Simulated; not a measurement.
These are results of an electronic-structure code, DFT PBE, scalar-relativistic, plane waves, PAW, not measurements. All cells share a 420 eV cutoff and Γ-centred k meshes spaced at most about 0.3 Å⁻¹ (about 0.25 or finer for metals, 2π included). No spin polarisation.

Temperature and zero-point effects are left out.

Two relaxed structures of SiP₇:

A.

```
CELL_PARAMETERS angstrom
4.25510 0.00000 0.00000
0.00000 3.38585 0.00000
-0.40664 0.00000 10.56873
ATOMIC_POSITIONS crystal
Si 0.07505 0.00000 0.88828
P 0.58182 0.50000 0.09411
P 0.43340 0.50000 0.88762
P 0.92926 0.00000 0.09924
P 0.58007 0.00000 0.60686
P 0.40940 0.00000 0.40202
P 0.06304 0.50000 0.40818
P 0.92796 0.50000 0.61370
```

B.

```
CELL_PARAMETERS angstrom
0.00000 3.47615 6.90573
2.46851 0.00000 6.90573
2.46851 3.47615 0.00000
ATOMIC_POSITIONS crystal
Si 0.50000 0.50000 0.50000
P 0.12761 0.62219 0.37781
P 0.87239 0.37781 0.62219
P 0.62219 0.12761 0.87239
P 0.37781 0.87239 0.12761
P 0.74887 0.74887 0.25113
P 0.25113 0.25113 0.74887
P 0.00000 0.00000 0.00000
```

Question: Which would you expect to be lower, and how large is the difference?

Answer: They are level within the accuracy (5 meV/atom apart, with B the lower in these runs). A has space group Pm (No. 6), 19.0 Å³/atom and no gap on its mesh; B has space group Fmmm (No. 69), 14.8 Å³/atom and no gap. Counting P atoms around Si (those within 1.25 times the shortest such distance or 1.15 times the sum of covalent radii), A has Si 3 and B has Si 6. A holds P–P nets (shortest 2.25 Å); B holds P–P bonds in all directions (shortest 2.42 Å). Even the lower one lies +0.08 eV/atom against the reference forms of the elements (uncorrected), so neither is stable at this level. Both come from invented guesses. The lowest form computed isn't among them: it has space group R3m (No. 160), 16.6 Å³/atom and lies 54 meV/atom below the best shown.

The k mesh leaves some 4 meV/atom of noise in the energy of each metallic cell. No dispersion correction is applied, so the spacing and binding between layers, chains or molecules are poorly described (Pm), and this can change margins and order among such cells. In Pm, Fmmm an odd number of electrons in the primitive cell allows no gap without spin; a larger cell or a magnetic state could open one. Cells relaxed within their symmetry can be saddle points. Some structure types and database cells were kept out of the candidates from the start, so a known form may be missing.
